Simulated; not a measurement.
**ZrSi (CrB type): a single-point run**

The task is a single-point run on ZrSi (CrB type). The structure is shown as the input types it.

Method: DFT PBE, scalar-relativistic, plane waves, PAW.

### Step 1. The system as given

Symmetry: Cmcm, No. 63, orthorhombic system. Conventional cell: a = 3.777 Å, b = 9.961 Å, c = 3.766 Å, α = 90.00°, β = 90.00°, γ = 90.00°. Zr (site symmetry m2m) is surrounded by 7 Si at 2.75 to 2.92 Å. Si (site symmetry m2m) has 2 Si at 2.45 Å and 7 Zr at 2.75 to 2.92 Å in its first shell of neighbours.

As a file:

```
CELL_PARAMETERS angstrom
1.88842 -4.98054 0.00000
1.88842 4.98054 0.00000
0.00000 0.00000 3.76599
ATOMIC_POSITIONS crystal
Zr 0.85485 0.14515 0.25000
Zr 0.14515 0.85485 0.75000
Si 0.57892 0.42108 0.25000
Si 0.42108 0.57892 0.75000
```

### Step 2. The run

Input file input.yaml:

```yaml
crystal:
  lattice:
    - [1.8884238207, -4.9805387094, 0.0]
    - [1.8884238207, 4.9805387094, 0.0]
    - [0.0, 0.0, 3.7659891761]
  atoms:
    - { symbol: Zr, position: [0.8548547091, 0.1451452909, 0.25] }
    - { symbol: Zr, position: [0.1451452909, 0.8548547091, 0.75] }
    - { symbol: Si, position: [0.5789163636, 0.4210836364, 0.25] }
    - { symbol: Si, position: [0.4210836364, 0.5789163636, 0.75] }
basis:
  ecutwfc: 420
  ecutrho_ratio: 4
kpoints:
  mp_grid: { grid: [10, 10, 10] }
hamiltonian:
  xc: pbe
scf:
  occupations: { method: fixed }
  max_iter: 75
output:
  forces: true
  stress: true
```

Launch:

```console
> dft run input.yaml --threads 2 --pin off --max-ram 2662MiB --backend cpu --events-out ev --progress --plain --runs-dir out
```

Standard output (excerpt; [...] marks lines left out):

```text
Warning: RAYON_NUM_THREADS=2 ignored (pool sized by the plan → 2); use --threads N
[...]
Pseudopotentials: kind: paw
Pseudopotential: Zr, paw, valence charge 12, recommended cutoff 420 eV (normal), Zr.paw
Pseudopotential: Si, paw, valence charge 4, recommended cutoff 420 eV (normal), Si.paw
Functional definition: PBE
[...]
Crystal: 4 atoms, lattice volume = 70.841 Å³
Basis set: ecut = 420 eV, 1363 PW (Γ), exchange–correlation on 72×72×54 points (8 copies of the dense FFT grid, shifted against one another)
Bands: 20, of which v1, the nominal top of the filled ones, is band 16 counted from 1 (15 counted from 0)
Symmetry: 8 space group operations
Space group: Cmcm (ITA 63), of the structure as read, at distance tolerance 4.1e-5 Å
k-points: 186 of 1000
[...]
SCF iter   1: F=—  HF=-9643.039987 eV  |F-HF|=—  |Δ(HF+E_count)|=         —  Δρ=3.02e-3  dr2=1.55e-2  ethr=1.77e-3  ⟨swp⟩=4.5  Hψ=16811  notcnv=0  defer=331
[...]
SCF iter   6: F=-9643.036298 eV  HF=-9643.036298 eV  |F-HF|=1.43e-8  |Δ(HF+E_count)|=   3.43e-7  Δρ=9.76e-6  dr2=5.52e-8  ethr=3.13e-10  ⟨swp⟩=4.5  Hψ=13598  notcnv=0
[...]
SCF converged after 6 iterations
Free energy (F): -9643.036298 eV
[...]
E sigma→0 (E₀):  -9643.036298 eV
Fermi energy:    14.183284 eV
[...]
--- Forces (eV/Å), atoms counted from 1 ---
  atom   1  Zr     0.00000000    -0.02881115     0.00000000
  atom   2  Zr     0.00000000     0.02881115     0.00000000
  atom   3  Si     0.00000000    -0.05000144     0.00000000
  atom   4  Si     0.00000000     0.05000144     0.00000000
[...]
--- Stress (GPa, compression-positive) ---
        0.589502       0.000000       0.000000
        0.000000      -0.757720       0.000000
        0.000000       0.000000       0.608749
  P = ⅓ Tr σ = 0.1468 GPa (1.468 kbar)
--- Band table (eV; the first three rows and the last of 186) ---
  k-point 0: bands = ["-35.2030", "-35.1332", "-13.4639", "-13.3027", "-13.2849", "-13.1721", "-13.0883", "-13.0768", "2.1681", "6.6349", "10.1493", "10.9980", "11.0168", "11.0961", "12.7815", "13.9905", "14.0321", "14.6628", "15.0077", "15.5575"]
[...]
```

Wall time 15 s (2 threads of Arm Neoverse N1, shared host); peak memory 0.49 GiB.

### Step 3. Can this be trusted?

The run converged and reported no error, with warnings (band overlap at count, metallic iterate). That alone doesn't make the input a sound one.

The suspect setting: scf.occupations.method is fixed; scf.occupations.width is missing. What could go wrong: fixed occupations where they can't hold. The run converged, but that does not make its result sound.

Run again and compare: set scf.occupations.method to gaussian and scf.occupations.width to 0.05.

### Step 4. Second run, to compare

Other changes include scf.max_iter, kpoints.band_path, scf.n_extra_bands, output requests.

Changes to input.yaml since step 2:

```diff
@@ -15,2 +15,9 @@
   mp_grid: { grid: [10, 10, 10] }
+  band_path:
+    path:
+      - [[0.0, 0.0, 0.0], [-0.5, 0.5, 0.0], [-0.28594068, 0.71405932, 0.0]]
+      - [[0.28594068, 0.28594068, 0.0], [0.0, 0.0, 0.0], [0.0, 0.0, 0.5], [0.28594068, 0.28594068, 0.5]]
+      - [[-0.28594068, 0.71405932, 0.5], [-0.5, 0.5, 0.5], [-0.5, 0.5, 0.0]]
+      - [[0.0, 0.0, 0.0], [0.0, 0.5, 0.0], [0.0, 0.5, 0.5], [0.0, 0.0, 0.5], [-0.5, 0.5, 0.5]]
+    npoints: 14
 hamiltonian:
@@ -18,4 +25,4 @@
 scf:
-  occupations: { method: fixed }
-  max_iter: 75
+  occupations: { method: gaussian, width: 0.05 }
+  n_extra_bands: 15
 output:
@@ -23 +30,9 @@
   stress: true
+  eigenvalues: true
+  populations: true
+  dos: { projected: true, de: 0.02, nscf_kmesh: { grid: [15, 15, 15] } }
+  bader: true
+  write_density: true
+  write_potential: true
+  elf: true
+  volumetric_format: npy
```

Launch:

```console
> dft run input.yaml --threads 2 --pin off --max-ram 2662MiB --backend cpu --events-out ev --progress --plain --runs-dir out
```

From the output:

```text
[...]
Basis set: ecut = 420 eV, 1363 PW (Γ), exchange–correlation on 72×72×54 points (8 copies of the dense FFT grid, shifted against one another)
[...]
k-points: 186 of 1000
[...]
SCF iter   1: F=—  HF=-9643.076904 eV  |F-HF|=—  |Δ(HF+E_count)|=         —  Δρ=2.74e-3  dr2=1.34e-2  ethr=1.77e-3  ⟨swp⟩=5.2  Hψ=26947  notcnv=0  defer=241
preconditioner: auto → Kerker (q_TF=auto, 2.390 Å⁻¹)  [metal: Δε(μ)=0.004 eV  Ē_g=9.317 eV  σ=0.050 eV  W_gap=0.04  n_scr=12 (ndim 8)  ℏωp=17.6 eV  f_vac=0.000  D(μ)=1.27/eV (n_scr^D=8)]
SCF iter   2: F=—  HF=-9643.075043 eV  |F-HF|=—  |Δ(HF+E_count)|=   1.86e-3  Δρ=1.61e-3  dr2=4.48e-3  ethr=4.20e-5  ⟨swp⟩=1.0  Hψ=7257  notcnv=0  defer=744
[...]
SCF iter   5: F=—  HF=-9643.074079 eV  |F-HF|=—  |Δ(HF+E_count)|=   1.05e-5  Δρ=9.66e-6  dr2=6.53e-8  ethr=5.56e-9  ⟨swp⟩=2.1  Hψ=6859  notcnv=0  defer=744
SCF iter   6: F=-9643.074079 eV  HF=-9643.074079 eV  |F-HF|=7.37e-10  |Δ(HF+E_count)|=   5.16e-9  Δρ=1.68e-6  dr2=2.53e-9  ethr=2.04e-10  ⟨swp⟩=10.0  Hψ=36904  notcnv=0
[...]
SCF converged after 6 iterations
Free energy (F): -9643.074079 eV
[...]
E sigma→0 (E₀):  -9643.073257 eV
[...]
Fermi energy:    13.562768 eV
[...]
  P = ⅓ Tr σ = 0.0005 GPa (0.005 kbar)
[...]
```

Run time: 85 s. Hardware: 2 threads of Arm Neoverse N1, shared host; peak memory 0.85 GiB.

Axes a, b and c in the maps are those of this run's conventional cell (a, b, c = 3.777, 9.961, 3.766 Å).

Density in a lattice plane of the grid's cell (edges 9.96 and 3.77 Å, at 0.000 of the third edge), which holds Zr and Si.

Ten even steps from '0' (0.07 e/Å³) to '9' (3.53 e/Å³):
```
000000000000000000049940
000000000000000010179981
000000000000000000049940
000110000000100000001100
004994000000000000000000
018997101000000000000000
004994000000000000000000
000110000000100000001100
```
Columns run along the first of these edges and rows up along the second, over one cell in 24 and 8 even steps from the bottom left corner. Atoms in the plane (fractional): Zr at (0.15, 0.25), Zr at (0.85, 0.75), Si at (0.42, 0.25), Si at (0.58, 0.75).

ELF in the same plane.

Ten even steps from '0' (0.12) to '9' (0.79):
```
121001355557842694189980
033223543235505384292192
121001355557842694189980
100331158988988985113300
108998149624875555310012
029129248350553234532233
108998149624875555310012
100330158988988985103300
```
Columns run along the first of these edges and rows up along the second, over one cell in 24 and 8 even steps from the bottom left corner. Atoms in the plane (fractional): Zr at (0.15, 0.25), Zr at (0.85, 0.75), Si at (0.42, 0.25), Si at (0.58, 0.75).

Both are smooth fields of the valence electrons: close to the nuclei they are not physical.

Maxima of ELF outside the ion cores: 0.80 beside Si, off the lines to its neighbours, 1.0 Å from Si; 0.74 on the Si–Si line, 1.2 Å from Si; 0.46 between the atoms, 2.1 Å from Zr.

```tsv
run	ending	energy change	pressure (GPa)	gap (eV)	force (eV/Å)	cycles	time
first try	converged	+9.2 meV/atom (σ→0)	0.1	0.00	0.05	6	15 s
second try	converged	0	0.0	0.00	0.00	6	85 s
```

### Step 5. Summary of results

| quantity | value |
| --- | --- |
| first try | converged, 6 SCF cycles |
| fault in the input | fixed occupations where they can't hold |
| second try | converged, 6 SCF cycles |
| energy (zero set by the potentials) | -9643.0741 eV |
| pressure | 0.00 GPa |
| gap on the mesh | none (metal on this mesh) |
| largest force | 0.000 eV/Å |

**Reading.** Both runs converge, but the first lies +9.2 meV/atom from the second; in the second, the largest force goes from 0.05 to 0.00 eV/Å. Only the second answers the question as it was meant.
